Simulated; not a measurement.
Vibrational response of TmH2

Computed with an electronic-structure code, DFT PBE, scalar-relativistic, plane waves, PAW, and for the lanthanide a 4f-in-core norm-conserving potential. Settings: 690 eV plane-wave cutoff, Γ-centred 16×16×16 mesh, Fermi-Dirac smearing of 0.15 eV. No spin polarisation. Phonons by linear response, acoustic sum rule imposed.

The cell, relaxed at this level:
```xyz
3
Lattice="0.0000 2.5372 2.5372 2.5372 0.0000 2.5372 2.5372 2.5372 0.0000" Properties=species:S:1:pos:R:3 pbc="T T T"
Tm    0.0000    0.0000    0.0000
H     1.2686    1.2686    1.2686
H     3.8058    3.8058    3.8058
```

The cell has the fluorite type, in a space group that the Crystallography Open Database lists for this formula; it was reached from a generator's guess. In a metal, frequencies depend on the k mesh and the smearing, soft modes most.

Optical modes at Γ:
```
frequency (THz)  degeneracy
          27.99           3
          34.61           3
```

All 6 optical modes at Γ are real: no displacement of atoms at fixed cell lowers the energy to second order. Strains and modes at other wave vectors aren't tested by this run.

The lanthanide is trivalent by construction, without f bands, f moments or other valences.

Time and hardware: the PBE phonon run behind this took 68 s of wall time on one thread of Arm Neoverse V1, with a peak memory of 0.86 GiB. The command was `dft run input.yaml --threads 1 --pin off --max-ram 2560MiB --backend cpu --events-out ev --progress --plain --runs-dir out`. The host was shared, so the time is rough. The program was a development build.
